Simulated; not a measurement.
# ZrC (element-swapped structure): how the settings move a relaxation

How sensitive is a relaxation of ZrC (element-swapped structure) to its settings? A reference run comes first, then four runs with altered input.

Method: reference: DFT PBE, plane waves, PAW, scalar-relativistic, no spin polarisation.

**1. The structure to begin with**

It takes space group Fm-3m (No. 225, cubic). The conventional cell has a = 4.491 Å, b = 4.491 Å, c = 4.491 Å, α = 90.00°, β = 90.00°, γ = 90.00°. Zr (site symmetry m-3m) is surrounded by 6 C at 2.25 Å. C (site symmetry m-3m) has 6 Zr at 2.25 Å as nearest neighbours.

Coordinates:

```xyz
2
Lattice="0.0000 2.2457 2.2457 2.2457 0.0000 2.2457 2.2457 2.2457 0.0000" Properties=species:S:1:pos:R:3 pbc="T T T"
Zr    0.0000    0.0000    0.0000
C     2.2457    2.2457    2.2457
```

**2. Baseline**

input.yaml reads:

```yaml
crystal:
  lattice:
    - [0.0, 2.24571, 2.24571]
    - [2.24571, 0.0, 2.24571]
    - [2.24571, 2.24571, 0.0]
  atoms:
    - { symbol: Zr, position: [0.0, 0.0, 0.0] }
    - { symbol: C, position: [0.5, 0.5, 0.5] }
  symmetry: { tolerance: 0.0003 }
kpoints:
  mp_grid: { grid: [7, 7, 7], shift: [0, 0, 0] }
magnetization:
  spin_polarized: false
scf:
  occupations: { method: fermi_dirac }
hamiltonian:
  pseudopotentials: { kind: paw }
  xc: pbe
basis:
  ecutwfc: 420
output:
  forces: true
  stress: true
  eigenvalues: true
  write_density: true
  write_potential: true
  elf: true
  volumetric_format: npy
relax:
  max_steps: 40
  cell: {}
```

Started as:

```bash
$ dft run input.yaml --threads 1 --pin off --max-ram 2560MiB --backend cpu --events-out ev --progress --plain --runs-dir out
```

What it wrote, shortened:

```text
Warning: RAYON_NUM_THREADS=1 ignored (pool sized by the plan → 1); use --threads N
[...]
Pseudopotentials: kind: paw
Pseudopotential: Zr, paw, valence charge 12, recommended cutoff 420 eV (normal), Zr.paw
Pseudopotential: C, paw, valence charge 4, recommended cutoff 420 eV (normal), C.paw
Functional definition: PBE
[...]
Crystal: 2 atoms, lattice volume = 22.651 Å³
Basis set: ecut = 420 eV, 459 PW (Γ), exchange–correlation on 48×48×48 points (8 copies of the dense FFT grid, shifted against one another)
Bands: 12, of which v1, the nominal top of the filled ones, is band 8 counted from 1 (7 counted from 0)
Symmetry: 48 space group operations
Space group: Fm-3m (ITA 225), of the structure as read, at distance tolerance 8.5e-4 Å
k-points: 20 of 343
[...]
SCF iter   1: F=—  HF=-4436.095544 eV  |F-HF|=—  |Δ(HF+E_count)|=         —  Δρ=2.16e-3  dr2=1.29e-3  ethr=1.77e-3  ⟨swp⟩=5.0  Hψ=1200  notcnv=0
[...]
relax step   1: F+E_penalty+E_count = -4436.09507079 eV  Δ(F+E_penalty+E_count) = +0.000e0 eV  max|allowed force component| = 3.648e-30 eV/Å  Δτ_max = 0.0000 Å  P = +41.938 GPa  Ω = 22.651 Å³  (6 SCF iters, dr2 threshold 1.00e-7 eV, accepted)
[...]
relax step   6: F+E_penalty+E_count = -4436.49680009 eV  Δ(F+E_penalty+E_count) = +4.625e-6 eV  max|allowed force component| = 2.432e-30 eV/Å  Δτ_max = 0.0000 Å  P = +0.005 GPa  Ω = 26.106 Å³  energy of the carried Pulay correction = -5.176e-5 eV  (6 SCF iters, dr2 threshold 2.00e-7 eV, accepted)
[...]
relax step   7: F+E_penalty+E_count = -4436.49683915 eV  Δ(F+E_penalty+E_count) = -3.906e-5 eV  max|allowed force component| = 4.273e-30 eV/Å  Δτ_max = 0.0000 Å  P = +0.006 GPa  Ω = 26.106 Å³  stress off target by 6.49e-3 GPa  SCF on the basis re-selected at this cell (its energy is not [...]
SCF converged after 8 iterations
Free energy (F): -4436.496839 eV
[...]
E sigma→0 (E₀):  -4436.491299 eV
Entropy (-TS):   -0.011081 eV (-5.540 meV/atom)
Fermi energy:    14.751627 eV
[...]
--- Forces (eV/Å), atoms counted from 1 ---
  atom   1  Zr    -0.00000000     0.00000000     0.00000000
  atom   2  C      0.00000000    -0.00000000    -0.00000000
[...]
--- Stress (GPa, compression-positive) ---
        0.006494      -0.000000      -0.000000
       -0.000000       0.006494      -0.000000
       -0.000000      -0.000000       0.006494
  P = ⅓ Tr σ = 0.0065 GPa (0.065 kbar)
--- Band table (eV; the first three rows and the last of 20) ---
  k-point 0: bands = ["-33.3487", "-11.0647", "-11.0647", "-11.0647", "3.4876", "15.7115", "15.7115", "15.7115", "15.8648", "15.8648", "15.8648", "17.5685"]
[...]
--- Relaxed structure (5 steps of the walk, 5 accepted, 2 SCFs on fresh bases) ---
  F+E_penalty+E_count = -4436.49683915 eV   max|allowed force component| = 4.273e-30 eV/Å   (the final SCF, on the basis selected at the relaxed cell)
  cell:  # Å, volume = 26.1055 Å³
    - [4.346989265564053e-34, 2.3545121240437163, 2.3545121240437163]
    - [2.3545121240437163, -4.824680393648012e-34, 2.3545121240437163]
    - [2.3545121240437163, 2.3545121240437163, -1.7833802115134564e-33]
  atoms:
    - { symbol: Zr, position: [-2.1440100729688183e-35, 1.0720050364841864e-35, 4.645355158099499e-35] }
    - { symbol: C, position: [0.5, 0.5, 0.5] }
```

It took 6.1 s on 1 thread of Intel Xeon Platinum 8259CL at 2.50GHz (Skylake/Cascade Lake), shared host; peak memory 0.41 GiB.

**3. Variant: f_tol 0.005, max_displacement 0.1**

Edit input.yaml of step 2 so:

```diff
@@ -24,6 +24,2 @@
   eigenvalues: true
-  write_density: true
-  write_potential: true
-  elf: true
-  volumetric_format: npy
 relax:
@@ -31 +27,3 @@
   cell: {}
+  f_tol: 0.005
+  max_displacement: 0.1
```

Started as:

```bash
$ dft run input.yaml --threads 1 --pin off --max-ram 2560MiB --backend cpu --events-out ev --progress --plain --runs-dir out
```

What it wrote, shortened:

```text
Warning: RAYON_NUM_THREADS=1 ignored (pool sized by the plan → 1); use --threads N
[...]
Pseudopotentials: kind: paw
Pseudopotential: Zr, paw, valence charge 12, recommended cutoff 420 eV (normal), Zr.paw
Pseudopotential: C, paw, valence charge 4, recommended cutoff 420 eV (normal), C.paw
Functional definition: PBE
[...]
Crystal: 2 atoms, lattice volume = 22.651 Å³
Basis set: ecut = 420 eV, 459 PW (Γ), exchange–correlation on 48×48×48 points (8 copies of the dense FFT grid, shifted against one another)
Bands: 12, of which v1, the nominal top of the filled ones, is band 8 counted from 1 (7 counted from 0)
Symmetry: 48 space group operations
Space group: Fm-3m (ITA 225), of the structure as read, at distance tolerance 8.5e-4 Å
k-points: 20 of 343
[...]
SCF iter   1: F=—  HF=-4436.095544 eV  |F-HF|=—  |Δ(HF+E_count)|=         —  Δρ=2.16e-3  dr2=1.29e-3  ethr=1.77e-3  ⟨swp⟩=5.0  Hψ=1200  notcnv=0
[...]
--- Stress (GPa, compression-positive) ---
        0.006492      -0.000000      -0.000000
       -0.000000       0.006492       0.000000
       -0.000000       0.000000       0.006492
  P = ⅓ Tr σ = 0.0065 GPa (0.065 kbar)
--- Band table (eV; the first three rows and the last of 20) ---
  k-point 0: bands = ["-33.3487", "-11.0647", "-11.0647", "-11.0647", "3.4876", "15.7115", "15.7115", "15.7115", "15.8648", "15.8648", "15.8648", "17.5685"]
[...]
--- Relaxed structure (5 steps of the walk, 5 accepted, 2 SCFs on fresh bases) ---
  F+E_penalty+E_count = -4436.49683915 eV   max|allowed force component| = 1.058e-29 eV/Å   (the final SCF, on the basis selected at the relaxed cell)
  cell:  # Å, volume = 26.1055 Å³
    - [1.598672975320991e-33, 2.3545121299482736, 2.354512129948274]
    - [2.354512129948274, -4.815126571086333e-33, 2.354512129948274]
    - [2.354512129948274, 2.3545121299482736, -1.464919459457488e-34]
  atoms:
    - { symbol: Zr, position: [-3.9306851337746845e-35, 5.89602770066348e-35, 6.253362712824634e-35] }
    - { symbol: C, position: [0.5, 0.4999999999999999, 0.5] }
```

Run time: 6 s. Hardware: 1 thread of Intel Xeon Platinum 8259CL at 2.50GHz (Skylake/Cascade Lake), shared host; peak memory 0.43 GiB.

Energy and cycle count are those of the reference, so the change (convergence setting and walk settings) left the result and the number of cycles as they were.

**4. Changing settings: pseudopotentials.source jth, hubbard.sites [{species: Zr, l: d, u_eff: 3.0}], hubbard.double_counting fll**

Edit input.yaml of step 2 so:

```diff
@@ -16,4 +16,5 @@
 hamiltonian:
-  pseudopotentials: { kind: paw }
+  pseudopotentials: { kind: paw, source: jth }
   xc: pbe
+  hubbard: { sites: [{ species: Zr, l: d, u_eff: 3.0 }], double_counting: fll }
 basis:
@@ -24,6 +25,2 @@
   eigenvalues: true
-  write_density: true
-  write_potential: true
-  elf: true
-  volumetric_format: npy
 relax:
```

Started as:

```bash
$ dft run input.yaml --threads 1 --pin off --max-ram 2560MiB --backend cpu --events-out ev --progress --plain --runs-dir out
```

What it wrote, shortened:

```text
Warning: basis.ecutwfc = 420 eV is below the records' recommended 990 eV, and the density's cutoff is lower with it unless basis.ecutrho_ratio is high enough to keep the records' density cutoff: compare with a run at a higher cutoff
Warning: <dir> the checks of this Zr dataset prove no rule for summing its radial tables, as where they were carried onto another mesh than they were made on, and Gregory's rule is taken, under which a leading mesh point left out moves its sums only by what lay on the interval it spanned. [...]
Warning: <dir> the checks of this C dataset prove no rule for summing its radial tables, as where they were carried onto another mesh than they were made on, and Gregory's rule is taken, under which a leading mesh point left out moves its sums only by what lay on the interval it spanned. [...]
Warning: RAYON_NUM_THREADS=1 ignored (pool sized by the plan → 1); use --threads N
Zr: projections on atomic orbitals take those of the free atom [Ar 3d10] 4s2 4p6 4d2 5s2 5p0, of charge +0.00 (hamiltonian.pseudopotentials.projection_atoms); the dataset's partial waves leave at most 1.4e-5 of an orbital's norm unspanned inside its sphere
[...]
SCF converged after 7 iterations
Free energy (F): -4429.562311 eV
[...]
E sigma→0 (E₀):  -4429.556899 eV
Entropy (-TS):   -0.010823 eV (-5.411 meV/atom)
Fermi energy:    14.644957 eV
[...]
--- Forces (eV/Å), atoms counted from 1 ---
  atom   1  Zr    -0.00000000     0.00000000    -0.00000000
  atom   2  C      0.00000000     0.00000000    -0.00000000
[...]
--- Stress (GPa, compression-positive) ---
        0.019957      -0.000000      -0.000000
       -0.000000       0.019957      -0.000000
       -0.000000      -0.000000       0.019957
  P = ⅓ Tr σ = 0.0200 GPa (0.200 kbar)
--- Band table (eV; the first three rows and the last of 20) ---
  k-point 0: bands = ["-34.1937", "-11.8935", "-11.8935", "-11.8935", "3.2827", "15.5326", "15.5326", "15.5326", "16.1681", "16.1681", "16.1681", "17.3808"]
[...]
Occupation matrices written to <dir>
--- Relaxed structure (6 steps of the walk, 6 accepted, 2 SCFs on fresh bases) ---
  F+E_penalty+E_count = -4429.56231083 eV   max|allowed force component| = 3.648e-30 eV/Å   (the final SCF, on the basis selected at the relaxed cell)
  cell:  # Å, volume = 26.6527 Å³
    - [3.925824633009998e-33, 2.370848769307741, 2.370848769307741]
    - [2.370848769307741, 6.320251988450907e-33, 2.370848769307741]
    - [2.370848769307741, 2.370848769307741, 1.3251948044929232e-33]
  atoms:
    - { symbol: Zr, position: [-4.109352639856084e-35, 3.216015109451918e-35, 3.9306851337736363e-35] }
    - { symbol: C, position: [0.5, 0.5, 0.5] }
```

Run time: 9.6 s. Hardware: 1 thread of Intel Xeon Platinum 8259CL at 2.50GHz (Skylake/Cascade Lake), shared host; peak memory 0.44 GiB.

A change of potentials puts the total energy on another scale; the final volume goes from 26.11 to 26.65 Å³. The Hubbard U changed too. The cutoff is far under what these potentials recommend, so these values carry a basis error that can be large.

**5. Variant: mp_grid.grid [2, 2, 2]**

Edit input.yaml of step 2 so:

```diff
@@ -10,3 +10,3 @@
 kpoints:
-  mp_grid: { grid: [7, 7, 7], shift: [0, 0, 0] }
+  mp_grid: { grid: [2, 2, 2], shift: [0, 0, 0] }
 magnetization:
@@ -24,6 +24,2 @@
   eigenvalues: true
-  write_density: true
-  write_potential: true
-  elf: true
-  volumetric_format: npy
 relax:
```

Started as:

```bash
$ dft run input.yaml --threads 1 --pin off --max-ram 2560MiB --backend cpu --events-out ev --progress --plain --runs-dir out
```

What it wrote, shortened:

```text
Warning: RAYON_NUM_THREADS=1 ignored (pool sized by the plan → 1); use --threads N
[...]
Pseudopotentials: kind: paw
Pseudopotential: Zr, paw, valence charge 12, recommended cutoff 420 eV (normal), Zr.paw
Pseudopotential: C, paw, valence charge 4, recommended cutoff 420 eV (normal), C.paw
Functional definition: PBE
[...]
Crystal: 2 atoms, lattice volume = 22.651 Å³
Basis set: ecut = 420 eV, 459 PW (Γ), exchange–correlation on 48×48×48 points (8 copies of the dense FFT grid, shifted against one another)
Bands: 12, of which v1, the nominal top of the filled ones, is band 8 counted from 1 (7 counted from 0)
Symmetry: 48 space group operations
Space group: Fm-3m (ITA 225), of the structure as read, at distance tolerance 8.5e-4 Å
k-points: 3 of 8
[...]
SCF iter   1: F=—  HF=-4434.779571 eV  |F-HF|=—  |Δ(HF+E_count)|=         —  Δρ=2.56e-2  dr2=1.83e-1  ethr=1.77e-3  ⟨swp⟩=5.0  Hψ=188  notcnv=0
[...]
  atom   2  C      0.00000000     0.00000000     0.00000000
[...]
--- Stress (GPa, compression-positive) ---
        0.010708      -0.000000      -0.000000
       -0.000000       0.010708      -0.000000
       -0.000000       0.000000       0.010708
  P = ⅓ Tr σ = 0.0107 GPa (0.107 kbar)
--- Band table (eV) ---
  k-point 0: bands = ["-34.2609", "-11.9729", "-11.9729", "-11.9729", "3.2066", "15.2071", "15.2071", "15.2071", "15.3881", "15.3881", "15.3881", "16.8247"]
[...]
--- Relaxed structure (6 steps of the walk, 6 accepted, 2 SCFs on fresh bases) ---
  F+E_penalty+E_count = -4435.35744022 eV   max|allowed force component| = 2.477e-26 eV/Å   (the final SCF, on the basis selected at the relaxed cell)
  cell:  # Å, volume = 26.9498 Å³
    - [4.676198068001914e-33, 2.3796237825557656, 2.3796237825557656]
    - [2.3796237825557656, 4.357737315945939e-33, 2.3796237825557656]
    - [2.3796237825557656, 2.3796237825557656, 6.381953471201727e-33]
  atoms:
    - { symbol: Zr, position: [-1.4293400502942616e-35, 8.933375323431799e-36, 3.752017628845181e-35] }
    - { symbol: C, position: [0.5, 0.5, 0.5] }
```

It took 3.8 s on 1 thread of Intel Xeon Platinum 8259CL at 2.50GHz (Skylake/Cascade Lake), shared host; peak memory 0.41 GiB.

Changing the k-point mesh moves the energy by +569.7 meV/atom, and the final volume goes from 26.11 to 26.95 Å³. Sampling errors of the energy have no fixed sign. These settings are too coarse to quote as the system's properties.

[end of part 1 of 2]
